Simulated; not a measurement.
## Which arrangement of a defect in α-quartz SiO2 is lowest?

Calculated with an electronic-structure code (density functional theory, PAW, plane waves); no spin–orbit coupling unless a column names it. Supercell Si22ZrO48, charge 0, a = 9.902 Å, b = 9.902 Å, c = 10.886 Å, α = 90.00°, β = 90.00°, γ = 120.00°, the single k point (¼, ¼, ¼) without its symmetry partners. All starts hold the same atoms, so total energies compare directly. Each was relaxed with PBEsol in a fixed cell; other functionals are single points on PBEsol atoms.

Starts (places in fractions of the cell):
- start 1: Zr started on a Si site and a Si vacancy, 3.08 Å apart on the ideal sites at (0.265, 0.265, 0.500; 0.235, 0.000, 0.667)
- start 2: Zr started on a Si site and a Si vacancy, 4.43 Å apart on the ideal sites at (0.265, 0.265, 0.500; 0.735, 0.500, 0.667)
- start 3: Zr started on a Si site and a Si vacancy, 7.36 Å apart on the ideal sites at (0.265, 0.265, 0.500; 0.265, 0.765, 0.000)
- start 4: Zr started on a Si site and a Si vacancy, 4.40 Å apart on the ideal sites at (0.265, 0.265, 0.500; 0.235, 0.000, 0.167)

Task: Which start is likely to end lowest, and by about how much?

Result: PBEsol: start 1, by 3.26 eV over the next; HSE06: start 1, by 3.19 eV over the next.

```
  start  PBEsol energy above the lowest (eV)  HSE06 energy above the lowest (eV)              moment (μB; PBEsol, HSE06)    nearest atoms at the end (Å)
start 1                                 0.00                                0.00                                2.0; 2.0  O 1.91, O 1.95, O 2.03, O 2.18
start 2                                 3.29                                3.28  2.0 (absolute 4.2); 0.0 (absolute 4.1)  O 1.91, O 1.93, O 2.00, O 2.03
start 3                                 3.26                                3.24                                4.0; 4.0  O 1.93, O 1.94, O 1.94, O 1.95
start 4                                 3.27                                3.19                                4.0; 4.0  O 1.94, O 1.94, O 1.95, O 1.95
```

The functionals agree on the lowest. By HSE06 the Boltzmann weight of the second against the lowest is about 8e-17 at 1000 K, before site counts and vibrations. In start 1 an atom moved over 1.2 Å, so the end is another structure than the start's name says. The ends differ in spin, and semilocal functionals are unreliable for the order of spin states.

Nearest atoms count from the first placed atom, else from the first vacant site. Each end is a point of small forces, not tested as a minimum, and a lower structure may exist that no start reached.

Wall times with 71 atoms in the input: PBEsol relaxation (4 runs), 13 to 36 s each; HSE06 single point (4 runs), 23 to 37 s each. They ran on one NVIDIA GB200 GPU, with 8 threads of Arm Neoverse V2. Launch command: `dft run in.yaml --threads 8 --pin off --max-ram 118750MiB --runs-dir r --events-out ev --progress --plain --backend cuda --devices 0, --max-vram 170GiB`. Each time covers all that its run computed. The hosts were shared with other jobs. The program was a development build.
